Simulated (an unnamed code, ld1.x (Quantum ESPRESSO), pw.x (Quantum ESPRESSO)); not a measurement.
**Equation-of-state test of one PAW potential (oxygen (O))**

ld1.x (Quantum ESPRESSO) 7.5 input, shortened:

```
&input
   title='O', zed=8., rel=1, dft='PBE', iswitch=3,
   config='[He] 2s2 2p4 3d-2'
 /
 &inputp
   pseudotype=3, lpaw=.true., tm=.true., lloc=-2, rcloc=1.55,
   nlcc=.true., new_core_ps=.true., rcore=0.60,
   which_augfun='PSQ', rmatch_augfun_nc=.true.
 /
6
2S  1  0   2.00   0.00  0.65  0.85  0.0
2S  1  0   0.00   0.20  0.65  0.85  0.0
2P  2  1   4.00   0.00  1.55  1.85  0.0
2P  2  1   0.00   1.85  1.55  1.85  0.0
3D  3  2  -2.00   0.15  1.60  1.80  0.0
3D  3  2  -2.00   1.45  1.60  1.80  0.0
 &test
   configts(1)='2s2 2p4'
 /
```

Atomic tests: largest excitation error: -71 meV (all-electron minus pseudo) for 2s2 2p1, out of 7 test configurations; lowest eigenvalue of the overlap operator: -26.72 (s channel); it is negative, so in a basis up to 400 Ry S is not positive definite; density cutoff estimated by the generator: 541 Ry.

Crystal test: bcc O in pw.x 7.5, no spin, 18³ k-points, Fermi–Dirac smearing 0.01 Ry, cutoffs 40/880 Ry. The lattice is a test structure that the element need not adopt, and mesh and smearing are coarse. Spin polarisation is left out.

pw.x input:

```
&control
  calculation='scf', prefix='x', pseudo_dir='./', outdir='./tmp', tstress=.true., disk_io='low'
/
&system
  ibrav=0, nat=1, ntyp=1, ecutwfc=40, ecutrho=880, nbnd=10,
  occupations='smearing', smearing='fd', degauss=0.01
/
&electrons
  conv_thr=1e-09, mixing_beta=0.4, electron_maxstep=70
/
ATOMIC_SPECIES
O 1.0 O.UPF
CELL_PARAMETERS angstrom
  -1.24697937 1.24697937 1.24697937
  1.24697937 -1.24697937 1.24697937
  1.24697937 1.24697937 -1.24697937
ATOMIC_POSITIONS crystal
O 0.0000 0.0000 0.0000
K_POINTS automatic
18 18 18 0 0 0
```

```bash
pw.x < O.scf.in > O.scf.out
```

Problem. How does the run end?

Solution. Failed (cdiaghg: S matrix not positive definite). The atomic test gives a lowest overlap eigenvalue of -26.72 in the s channel. The ghost test of this file was not conclusive. Its overlap operator is not positive definite. The log shows:

```
Message from routine setup:
     using ibrav=0 with symmetry is DISCOURAGED, use correct ibrav instead
     lattice parameter (alat)  =       4.0815  a.u.
     unit-cell volume          =      52.3401 (a.u.)^3
     number of electrons       =         6.00
     number of Kohn-Sham states=           10
     kinetic-energy cutoff     =      40.0000  Ry
     charge density cutoff     =     880.0000  Ry
     scf convergence threshold =      1.0E-09
     Exchange-correlation= SLA  PW   PBX  PBC
     number of k points=   195  Fermi-Dirac smearing, width (Ry)=  0.0100
     iteration #  1     ecut=    40.00 Ry     beta= 0.40
     Error in routine cdiaghg (31):
     S matrix not positive definite
```
